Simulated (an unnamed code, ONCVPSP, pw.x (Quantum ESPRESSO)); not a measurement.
## Equation-of-state test of one ONCV potential (strontium (Sr))

ONCVPSP 4.0.1.1 (patched build) input, shortened (lines: element, Z, core and valence counts, functional; n l f; lmax; l rc ep ncon nbas qcut; lloc lpopt rc5 dvloc0; l nproj debl; icmod fcfact rcfact), PBE, scalar-relativistic:

```
  Sr 38.00    6    3        4      upf
    1    0    2.00
    2    0    2.00
    2    1    6.00
    3    0    2.00
    3    1    6.00
    3    2   10.00
    4    0    2.00
    4    1    6.00
    5    0    2.00
    2
    0    2.45    0.00    4    7    5.10
    1    2.05    0.00    3    6    7.10
    2    2.05    0.28    3    6    4.10
    2    5    2.05    0.00
    0    3    2.60
    1    2    2.70
    2    0    0.50
    2    0.65    0.90
```

In the d channel the program set the typed energies aside and used 0.050 Ha.

Atomic tests: cutoffs needed: 13 Ha and 17 Ha (the cutoffs (Ha) at which the residual kinetic energy of the hardest occupied pseudo-wave falls to 1 and 0.1 mHa per electron); ghost test: no bound ghost flagged; GHOST(+) flagged for s at 180.6 eV, p at 318.0 eV; largest excitation error: -17 meV (all-electron minus pseudo) for 4s2 4p6 5s0 5p1, out of 4 test configurations.

Crystal test: sc Sr in pw.x 7.5, no spin, 9³ k-points, Fermi–Dirac smearing 0.01 Ry, cutoffs 50/200 Ry. The reference is all-electron LAPW (unnamed code) with the same functional, mesh and smearing; V0 and B0 come from Birch–Murnaghan fits to the pressures at five volumes. Errors are pseudo minus all-electron; Δ is the rms difference of the E(V) curves that follow from these fits, minima aligned, over ±6 % about the mean V0. Mesh and smearing are coarse, so the numbers serve the comparison and aren't converged zero-temperature values; the lattice is a test structure that the element need not adopt.

All-electron: a0 = 3.874 Å (V0 = 58.16 Å³/atom), B0 = 6.7 GPa.

Question: How far does the potential miss the all-electron equation of state?

Answer: mean pressure error (GPa): +0.03; a0 (Å): 3.881; a0 error (%): +0.17; B0 error (%): -1.1; Δ (meV/atom): 0.4.

```
V (Å³/atom)  P all-electron (GPa)  P pseudo (GPa)
     55.460                  0.34            0.38
     56.920                  0.15            0.18
     58.379                 -0.03            0.01
     59.838                 -0.18           -0.15
     61.298                 -0.33           -0.29
```

Question: At the middle volume, how do free energy and pressure move when the wave cutoff is lowered (ecutrho kept at four times it)?

Answer:

| cutoff (Ry) | shift of F (meV/atom) | shift of P (GPa) |
| --- | --- | --- |
| 22 | +241.5 | -1.05 |
| 30 | +59.3 | -0.75 |
| 40 | +3.3 | -0.07 |

Input at the middle volume:

```
&control
  calculation='scf', prefix='x', pseudo_dir='./', outdir='./tmp', tstress=.true., disk_io='none'
/
&system
  ibrav=0, nat=1, ntyp=1, ecutwfc=50, ecutrho=200, nbnd=12,
  occupations='smearing', smearing='fd', degauss=0.01
/
&electrons
  conv_thr=1e-09, mixing_beta=0.4, electron_maxstep=70
/
ATOMIC_SPECIES
Sr 1.0 Sr.UPF
CELL_PARAMETERS angstrom
  3.87928973 0.00000000 0.00000000
  0.00000000 3.87928973 0.00000000
  0.00000000 0.00000000 3.87928973
ATOMIC_POSITIONS crystal
Sr 0.0000 0.0000 0.0000
K_POINTS automatic
9 9 9 0 0 0
```

```bash
pw.x < Sr.scf.in > Sr.scf.out
```

Lines of the output:

```
Message from routine setup:
     using ibrav=0 with symmetry is DISCOURAGED, use correct ibrav instead
     lattice parameter (alat)  =       7.3308  a.u.
     unit-cell volume          =     393.9610 (a.u.)^3
     number of electrons       =        10.00
     number of Kohn-Sham states=           12
     kinetic-energy cutoff     =      50.0000  Ry
     charge density cutoff     =     200.0000  Ry
     scf convergence threshold =      1.0E-09
     Exchange-correlation= PBE
     number of k points=    35  Fermi-Dirac smearing, width (Ry)=  0.0100
     iteration #  1     ecut=    50.00 Ry     beta= 0.40
     total energy              =     -77.74365788 Ry
     estimated scf accuracy    <       0.00332519 Ry
     iteration #  2     ecut=    50.00 Ry     beta= 0.40
     total energy              =     -77.74378219 Ry
     estimated scf accuracy    <       0.00107710 Ry
     iteration #  3     ecut=    50.00 Ry     beta= 0.40
     total energy              =     -77.74382327 Ry
     estimated scf accuracy    <       0.00002850 Ry
     iteration #  4     ecut=    50.00 Ry     beta= 0.40
     total energy              =     -77.74382791 Ry
     estimated scf accuracy    <       0.00000104 Ry
     iteration #  5     ecut=    50.00 Ry     beta= 0.40
     total energy              =     -77.74382801 Ry
     estimated scf accuracy    <       0.00000016 Ry
     iteration #  6     ecut=    50.00 Ry     beta= 0.40
     total energy              =     -77.74382803 Ry
     estimated scf accuracy    <          2.5E-09 Ry
     iteration #  7     ecut=    50.00 Ry     beta= 0.40
     the Fermi energy is     4.5414 ev
!    total energy              =     -77.74382803 Ry
     estimated scf accuracy    <          8.9E-10 Ry
     smearing contrib. (-TS)   =      -0.00612826 Ry
     The total energy is F=E-TS. E is the sum of the following terms:
     one-electron contribution =     -28.74831821 Ry
     hartree contribution      =      15.33836836 Ry
     xc contribution           =     -25.62393367 Ry
     ewald contribution        =     -38.70381624 Ry
     convergence has been achieved in   7 iterations
          total   stress  (Ry/bohr**3)                   (kbar)     P=        0.08
     Message from routine punch:
     Nothing written, as per user request (disk_io='none')
```

The run at the middle volume (35 k-points, 7 iterations) took about 9.9 s on one core of a shared host (Neoverse-V2, 192 threads, 742 GiB, load 117).
